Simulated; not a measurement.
Cu Kα1 powder pattern (kinematic, no thermal factors).
2θ (°) (relative intensity): 17.80 (5), 36.05 (13), 36.37 (44), 42.15 (100), 46.09 (5), 55.31 (3), 55.54 (3), 60.92 (24), 61.34 (29), 72.87 (3), 73.26 (9), 73.46 (5), 76.47 (3), 77.24 (13), 79.47 (3), 87.21 (4)

The pattern is computed from a structure relaxed with the program, DFT PBE, scalar-relativistic, plane waves, PAW. No spin polarisation. Its elements are N, O, Ti.

Problem. Give the structure.

Solution. Ti2NO.
Space group R-3m:H (No. 166). a = 3.020 Å, b = 3.020 Å, c = 14.936 Å, α = 90.00°, β = 90.00°, γ = 120.00°
| atom | site | symmetry | x | y | z |
| --- | --- | --- | --- | --- | --- |
| Ti | 6c | 3m | 0.3333 | 0.6667 | 0.9072 |
| N | 3b | -3m | 0.6667 | 0.3333 | 0.8333 |
| O | 3a | -3m | 0.0000 | 0.0000 | 0.0000 |

A pattern alone doesn't exclude other cells with like lines; this is the one computed.

It was reached by relaxing an invented guess, and it needn't be the stable form of this composition.

Wall-clock times with 4 atoms in the input, where recorded: PBE single point, 1.8 min; PBE cell relaxation, 2 min. They ran on one thread of Intel Xeon Platinum 8375C (Ice Lake). Each time covers all that its run computed. The hosts were shared, so the times are rough. The program was a development build.
